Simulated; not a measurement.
**Structure search for Ti3Si4Ni**

All numbers below come from an electronic-structure code, DFT PBE, scalar-relativistic, plane waves, PAW. Settings: cutoff 420 eV, Γ-centred meshes spaced at most about 0.3 Å⁻¹, and about 0.25 Å⁻¹ or finer for metals (2π included), Gaussian smearing. No spin polarisation.

Energies over the elements count from the elements' standard structures at the same level, with no fitted energy shifts.

These are static total energies at zero pressure. The comparison covers the computed candidates alone. A magnetic state wasn't ruled out in cells without spin, among them P1.

Invented guesses were relaxed alike, and ends that match in structure were merged. ΔE counts from the first row. Coordination counts Si atoms around Ni and Ti (those within 1.25 times the shortest such distance or 1.15 times the sum of covalent radii, 1.27 where that leaves under three; a plus sign parts nearer from farther groups; a slash parts the counts of unlike sites). The ends were matched against large subsets of the Crystallography Open Database and the Materials Project, so a missing match doesn't prove that a structure is unreported.

```
#                                          reached from  type and space group  atoms  Å³/atom  coordination  ΔE (meV/atom)  gap on mesh (eV)  in databases
1    a relaxed cell, shaken at random and relaxed again            P1 (No. 1)      8     14.1  Ti 7/8, Ni 5              0              0.00      no match
2                       Ti/Ni ordered on a cell of SiNi          R3 (No. 146)      8     14.3  Ti 7, Ni 1+6             64              0.00      no match
3                       Ti/Ni ordered on a cell of TiSi         Pmm2 (No. 25)      8     14.3  Ti 6/8, Ni 6             84              0.00      no match
4                       Ti/Ni ordered on a cell of SiNi         Pmm2 (No. 25)      8     14.2  Ti 6, Ni 5+1            131              0.00      no match
5  Ti/Ni ordered on a cell of SiNi, changed on relaxing         P4mm (No. 99)      8     14.2    Ti 6, Ni 6            173              0.00      no match
```

The lowest: Space group P1 (No. 1), triclinic, a = 4.799 Å, b = 4.860 Å, c = 4.985 Å, α = 83.2°, β = 77.3°, γ = 89.8°. Ti on its first site is surrounded by 7 Si at 2.48–2.88 Å, 2 Ni at 2.77–2.88 Å and 3 Ti at 2.87–2.97 Å; around Ti on its second site lie 7 Si at 2.59–2.80 Å, 3 Ti at 2.81–2.97 Å and 2 Ni at 3.00 Å; Ti on its third site has 8 Si at 2.57–2.92 Å, 2 Ni at 2.78–2.85 Å and 2 Ti at 2.81–2.87 Å; around Si on its first site lie 1 Ni at 2.35 Å, 4 Si at 2.51–2.74 Å and 5 Ti at 2.57–2.72 Å; around Ni lie 5 Si at 2.31–2.47 Å and 6 Ti at 2.77–3.00 Å; 3 more sites not described. Its energy over the elements is −0.56 eV/atom. Whether it is stable depends on the other phases of the system, which aren't compared here. An observed structure of this formula, if there is one, may be missing.

```cif
data_structure
_symmetry_space_group_name_H-M 'P1'
_symmetry_Int_Tables_number 1
_cell_length_a 4.7991
_cell_length_b 4.8596
_cell_length_c 4.9851
_cell_angle_alpha 83.171
_cell_angle_beta 77.315
_cell_angle_gamma 89.805
_cell_volume 112.59
loop_
_atom_site_label
_atom_site_type_symbol
_atom_site_symmetry_multiplicity
_atom_site_Wyckoff_symbol
_atom_site_fract_x
_atom_site_fract_y
_atom_site_fract_z
_atom_site_occupancy
Ti1 Ti 1 a 0.36195 0.17578 0.35526 1
Ti2 Ti 1 a 0.78717 0.25959 0.69235 1
Ti3 Ti 1 a 0.69502 0.65420 0.06963 1
Si1 Si 1 a 0.61966 0.76279 0.57363 1
Si2 Si 1 a 0.88510 0.13201 0.19110 1
Si3 Si 1 a 0.15643 0.67001 0.35475 1
Si4 Si 1 a 0.25234 0.42131 0.86612 1
Ni1 Ni 1 a 0.24233 0.92433 0.89717 1
```

The second: Space group R3 (No. 146), trigonal, a = 6.948 Å, c = 8.213 Å. Around Ti lie 7 Si at 2.56–2.72 Å, 4 Ti at 2.91–2.98 Å and 2 Ni at 2.96–3.11 Å; Si on a site of symmetry 1 is surrounded by 2 Ni at 2.53–2.67 Å, 5 Ti at 2.56–2.72 Å and 6 Si at 2.83–3.20 Å; Si on a site of symmetry 3 has 1 Ni at 2.29 Å, 6 Ti at 2.57–2.68 Å, 3 Si at 2.94 Å and 3 Si at 3.20 Å; Ni has 1 Si at 2.29 Å, 3 Si at 2.53 Å, 3 Si at 2.67 Å and 6 Ti at 2.96–3.11 Å. Counting Si atoms around Ni and Ti, the first has Ti 7/8, Ni 5 and the second has Ti 7, Ni 1+6. The first holds Si–Si chains (shortest 2.43 Å); in the second the shortest Si–Si distance is 2.83 Å, near bonding range too. Shaken at random and relaxed again, row 2 falls into row 1, 64 meV/atom lower, so it is a saddle point or a shallow minimum. Cells without such a test can be saddle points.

```
Ti Si Ni
1.0
     3.47397    2.00570    2.73752
    -3.47397    2.00570    2.73752
     0.00000   -4.01140    2.73752
Ti Si Ni
3 4 1
Direct
  0.15185 0.63200 0.34260
  0.34260 0.15185 0.63200
  0.63200 0.34260 0.15185
  0.83463 0.37051 0.67022
  0.13858 0.13858 0.13858
  0.67022 0.83463 0.37051
  0.37051 0.67022 0.83463
  0.85962 0.85962 0.85962
```

Some types were kept out of the candidates beforehand, so the set may lack a known form.
